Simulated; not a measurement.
# BaO (rocksalt type): a single-point run

Aim: a sound single-point run of BaO (rocksalt type). The structure is shown as the input types it.

Computed with an electronic-structure code (DFT, LDA, all-electron LAPW, scalar-relativistic, unless a step's input says otherwise).

### 1 The structure to begin with

It takes space group Fm-3m (No. 225, cubic). Conventional cell: a = 4.778 Å, b = 4.778 Å, c = 4.778 Å, α = 90.00°, β = 90.00°, γ = 90.00°. Ba (site symmetry m-3m) has 6 O at 2.39 Å in its first shell of neighbours. O (site symmetry m-3m) is surrounded by 6 Ba at 2.39 Å.

As a file:

```xyz
2
Lattice="0.0000 2.3892 2.3892 2.3892 0.0000 2.3892 2.3892 2.3892 0.0000" Properties=species:S:1:pos:R:3 pbc="T T T"
Ba    0.0000    0.0000    0.0000
O     2.3892    2.3892    2.3892
```

### 2 The calculation

File input.yaml:

```yaml
crystal:
  lattice:
    - [0.0, 2.3891502855, 2.3891502855]
    - [2.3891502855, 0.0, 2.3891502855]
    - [2.3891502855, 2.3891502855, 0.0]
  atoms:
    - { symbol: Ba, position: [0.0, 0.0, 0.0] }
    - { symbol: O, position: [0.5, 0.5, 0.5] }
kpoints:
  mp_grid: { grid: [1, 1, 1] }
scf:
  occupations: { method: fermi_dirac, width: 0.08 }
  max_iter: 100
hamiltonian:
  xc: lda
  pseudopotentials: { kind: all_electron, lapw: { basis_error: 0.001 } }
output:
  forces: true
  stress: true
  eigenvalues: true
  populations: true
```

Started as:

```
> dft run input.yaml --threads 1 --pin off --max-ram 2048MiB --backend cpu --events-out ev --progress --plain --runs-dir out
```

What happens when this is run?

The program finished normally. It gives a pressure of 175 GPa, which is large; a structure far from rest gives such values too, whatever the setting.

The suspect setting: kpoints.mp_grid.grid is [1, 1, 1]. The zone is sampled at a single point, which suits only large cells or molecules.

To check: set kpoints.mp_grid.grid to [12, 12, 12].

Of two timed runs behind this (inputs of 2 atoms), the shorter took 0.74 s of wall time and the longer 5.1 s, on one thread of AMD EPYC 9R45 (Zen 5). The hosts were shared, so the times are rough. The program was a development build.
